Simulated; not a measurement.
## Trial structures of CdIn₂O₂: starts and ends

Level of theory: DFT PBE, scalar-relativistic, plane waves, PAW. Settings: cutoff 420 eV, Γ-centred meshes spaced at most about 0.3 Å⁻¹, and about 0.25 Å⁻¹ or finer for metals (2π included), Gaussian smearing. No spin polarisation in the final relaxations.

Each guess was relaxed in cell and atoms at zero pressure, within the symmetry of its start. These are static total energies at zero pressure. Coordination counts O atoms around Cd and In (those within 1.25 times the shortest such distance or 1.15 times the sum of covalent radii; the shortest distance is added where it is long for a bond).

| guess | made from | start group | V start (Å³/atom) | end group | V end (Å³/atom) | coordination at the end | gap on mesh (eV) | E over the lowest end (meV/atom) |
| --- | --- | --- | --- | --- | --- | --- | --- | --- |
| 1 | random cell | I4/mmm | 22.0 | ? | ? | ? | ? | ? |
| 2 | Er2SO2 type | P-3m1 | 16.2 | P-3m1 | 18.0 | Cd 6 from 3.7 Å, In 4 | 0 | 0 |
| 3 | random cell | P6/mmm | 18.6 | P6/mmm | 24.9 | Cd 12 from 4.0 Å, In 2 | 0 | 632 |
| 4 | random cell | P4/mmm | 20.6 | P4/mmm | 21.7 | Cd 4, In 1 | 0 | 424 |
| 5 | Sr2ZnP2 type | P-6m2 | 21.2 | P-6m2 | 21.4 | Cd 3, In 3 from 2.6 Å | 0 | 248 |

Guess 1 as it starts:

```yaml
crystal:
  lattice:
    - [-2.89256, 2.89256, 3.28972]
    - [2.89256, -2.89256, 3.28972]
    - [2.89256, 2.89256, -3.28972]
  atoms:
    - { symbol: Cd, position: [0.00000, 0.00000, 0.00000] }
    - { symbol: In, position: [0.75000, 0.25000, 0.50000] }
    - { symbol: In, position: [0.25000, 0.75000, 0.50000] }
    - { symbol: O, position: [0.50000, 0.00000, 0.50000] }
    - { symbol: O, position: [0.00000, 0.50000, 0.50000] }
```

**Question.** Fill in the missing row: what does this guess relax into, and where does it rank?

**Answer.** It ends in space group I4/mmm (No. 139), with a = 4.669 Å, c = 8.896 Å, 19.4 Å³/atom and no gap. It lies 0.39 eV/atom over the lowest end, above guess 5 and below guess 4. Counting O atoms around Cd and In, this end has Cd 4, In 2 and the lowest (guess 2) has Cd 6 from 3.7 Å, In 4.

```
CELL_PARAMETERS angstrom
-2.33455 2.33455 4.44822
2.33455 -2.33455 4.44822
2.33455 2.33455 -4.44822
ATOMIC_POSITIONS crystal
Cd 0.00000 0.00000 0.00000
In 0.75000 0.25000 0.50000
In 0.25000 0.75000 0.50000
O 0.50000 0.00000 0.50000
O 0.00000 0.50000 0.50000
```

Formation energies are uncorrected and refer to the elements' standard structures at the same level (O₂ as a molecule).

**Question.** Is the lowest end bound against the elements?

**Answer.** Yes: its formation energy is −0.86 eV/atom. Whether it is stable depends on the other phases of the system, which aren't compared here.

No dispersion correction is applied, so the spacing and binding between layers, chains or molecules are poorly described (P-6m2, P4/mmm), and this can change margins and order among such cells. A magnetic state wasn't ruled out in cells without spin, among them P6/mmm. Cells relaxed within their symmetry can be saddle points. A lower structure may well exist outside this small set. Some types were kept out of the candidates beforehand, so the set may lack a known form.

Timing: 5 of the runs behind this (PBE cell relaxation; inputs of 5 atoms) needed 78 s to 2.8 min of wall time each (median 2.5 min), on one thread of Intel Xeon at 2.7 GHz. Launch command: `dft run input.yaml --threads 1 --pin off --max-ram 2560MiB --backend cpu --events-out ev --progress --plain --runs-dir out`. The hosts were shared with other jobs. The program was a development build.
